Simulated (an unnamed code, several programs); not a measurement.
Energy against volume for NaLaS2 as one 4-atom ordering (R-3m) on the rocksalt lattice, at fixed shape and fractional coordinates, computed by several methods (PBE and r2SCAN, where shown, with plane waves in the unnamed code); the cell shown is that of r2SCAN. With free coordinates or axes held, a curve is too stiff, and on another method's shape its minimum isn't the method's own volume. Space group R-3m (No. 166), trigonal; conventional cell a = 4.225 Å, c = 19.847 Å, 25.56 Å³ an atom. Around Na lie 6 S at 3.00 Å; around La lie 6 S at 2.90 Å; around S lie 3 La at 2.90 Å and 3 Na at 3.00 Å. All values are calculated for a non-magnetic cell, which may be hypothetical. Energies count from each curve's lowest point; fits are third-order Birch-Murnaghan.

```
CELL_PARAMETERS angstrom
2.11236 1.21957 6.61551
-2.11236 1.21957 6.61551
0.00000 -2.43915 6.61551
ATOMIC_POSITIONS crystal
Na 0.00000 0.00000 0.00000
La 0.50000 0.50000 0.50000
S 0.24557 0.24557 0.24557
S 0.75443 0.75443 0.75443
```

light PBE (260 eV and a coarse mesh), on the shape of the cell shown:

| V (Å³/atom) | E (meV/atom) |
| --- | --- |
| 23.519 | 37.11 |
| 24.542 | 11.04 |
| 25.564 | 0.00 |
| 26.587 | 4.41 |
| 27.609 | 21.47 |
| 28.632 | 49.96 |

The fit gives a pressure derivative B′ of 1.6, outside the usual 2 to 7: a trait of the method or a rough curve, so no modulus is quoted.

Problem. PBE, on the shape of its own relaxed cell, gives
```tsv
V (Å³/atom)	E (meV/atom)
24.289	17.73
25.064	4.24
25.839	0.00
26.614	3.67
27.390	14.11
```
What equilibrium volume and bulk modulus follow?

Solution. V₀ = 25.85 Å³ an atom and B₀ = 54 GPa.

r2SCAN, on the shape of its own relaxed cell:
```csv
V (Å³/atom),E (meV/atom)
24.030,18.61
24.797,4.41
25.564,0.00
26.331,3.97
27.098,15.12
```
V₀ = 25.56 Å³ an atom and B₀ = 58 GPa.

Wall times with 4 atoms in the input, where recorded: PBE single point (11 runs), 0.68 to 2.3 s each; r2SCAN single point (5 runs), 5.8 to 6.6 s each. They ran on 2 threads of Arm Neoverse V1. Launch command: `dft run input.yaml --threads 2 --pin off --max-ram 2764MiB --backend cpu --events-out ev --progress --plain --runs-dir out`. This isn't a like-for-like benchmark. The hosts were shared with other jobs. The unnamed code was a development build.
